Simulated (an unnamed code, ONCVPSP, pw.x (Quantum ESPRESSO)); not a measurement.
## pw.x on diamond Rb: one setting changed

Potential: optimised norm-conserving Vanderbilt (ONCV), ONCVPSP 4.0.1, PBE; core [Ar] 3d10, reference 4s2 4p6 5s1; waves: 4s+5s: rc 2.25 bohr, ncon 3, nbas 7, qcut 4.6 1/bohr, 2 projectors; 4p: rc 2.10 bohr, ncon 4, nbas 8, qcut 7.3 1/bohr, 2 projectors, debl 3.6 Ha; d scattering state at 0.03 Ha: rc 1.90 bohr, ncon 3, nbas 7, qcut 5.3 1/bohr, 1 projector; local part: polynomial inside 1.25 bohr (lpopt 2, dvloc0 1 Ha); core correction: Teter function, fcfact 4.5, rcfact 1.5.

The reference run (k-mesh 8³, cutoffs 50/200 Ry, Fermi–Dirac 0.01 Ry, mixing_beta 0.4, conv_thr 1e-9, no spin) gives -0.00 GPa at 141.711 Å³/atom, where all-electron LAPW gives -0.00 GPa. This run, with its own iteration cap, changes ecutrho/ecutwfc to 1, a wrong or extreme entry chosen on purpose.

```
&control
  calculation='scf', prefix='x', pseudo_dir='./', outdir='./tmp', tstress=.true., disk_io='none'
/
&system
  ibrav=0, nat=2, ntyp=1, ecutwfc=50, ecutrho=50, nbnd=17,
  occupations='smearing', smearing='fd', degauss=0.01
/
&electrons
  conv_thr=1e-09, mixing_beta=0.4, electron_maxstep=70
/
ATOMIC_SPECIES
Rb 1.0 Rb.UPF
CELL_PARAMETERS angstrom
  0.00000000 5.21356174 5.21356174
  5.21356174 0.00000000 5.21356174
  5.21356174 5.21356174 0.00000000
ATOMIC_POSITIONS crystal
Rb 0.0000 0.0000 0.0000
Rb 0.2500 0.2500 0.2500
K_POINTS automatic
8 8 8 0 0 0
```

```bash
pw.x < Rb.scf.in > Rb.scf.out
```

How does the run end?

It stops with "set_cutoff: ecutrho <= ecutwfc?!?".

```
Error in routine set_cutoff (1):
     ecutrho <= ecutwfc?!?
```

The run took about 0.5 s on one core of a shared host (AMD EPYC 9R45 96-Core Processor, 96 threads, 376 GiB, load 27).

Quantum ESPRESSO was version 7.5.
